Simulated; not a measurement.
Method: DFT PBE, scalar-relativistic, plane waves, PAW. All cells share a 420 eV cutoff and Γ-centred k meshes spaced at most about 0.3 Å⁻¹ (2π included). No spin polarisation in the final relaxations.

Temperature and zero-point effects are left out.

Two relaxed structures of Mg2CdO3:

A. Space group I4/mmm (No. 139), tetragonal, a = 3.176 Å, c = 13.358 Å. Mg has 1 O at 2.07 Å and 5 O at 2.25–2.27 Å; Cd is surrounded by 6 O at 2.25–2.34 Å; O on a site of symmetry 4/mmm is surrounded by 4 Cd at 2.25 Å and 2 Mg at 2.27 Å; around O on a site of symmetry 4mm lie 1 Mg at 2.07 Å, 4 Mg at 2.25 Å and 1 Cd at 2.34 Å.

B. Space group P-3m1 (No. 164), trigonal, a = 3.118 Å, c = 7.786 Å. Mg has 6 O at 2.14–2.17 Å; Cd is surrounded by 6 O at 2.35 Å; O on a site of symmetry 3m has 3 Mg at 2.14 Å and 3 Cd at 2.35 Å; O on a site of symmetry -3m is surrounded by 6 Mg at 2.17 Å.

Question: Which form is favoured at zero pressure, and by what margin per atom?

Answer: B is lower, by 59 meV/atom. A has Mg and Cd ordered on rock salt sites, space group I4/mmm (No. 139), 11.2 Å³/atom and a gap of 1.13 eV on its mesh; B has Mg and Cd ordered on rock salt sites, space group P-3m1 (No. 164), 10.9 Å³/atom and a gap of 1.95 eV. Both come from invented guesses.

Kohn–Sham gaps at this level usually fall short of measured ones. With atoms moved at random, P-3m1 came back. Other cells relaxed within their symmetry can be saddle points.

Run times: of two of the runs behind this (PBE cell relaxation; inputs of 6 atoms), the shorter took 34 s of wall time and the longer 2.6 min, on one thread of Arm Neoverse N1. Launch command: `dft run input.yaml --threads 1 --pin off --max-ram 2560MiB --backend cpu --events-out ev --progress --plain --runs-dir out`. The hosts were shared with other jobs. The program was a development build.
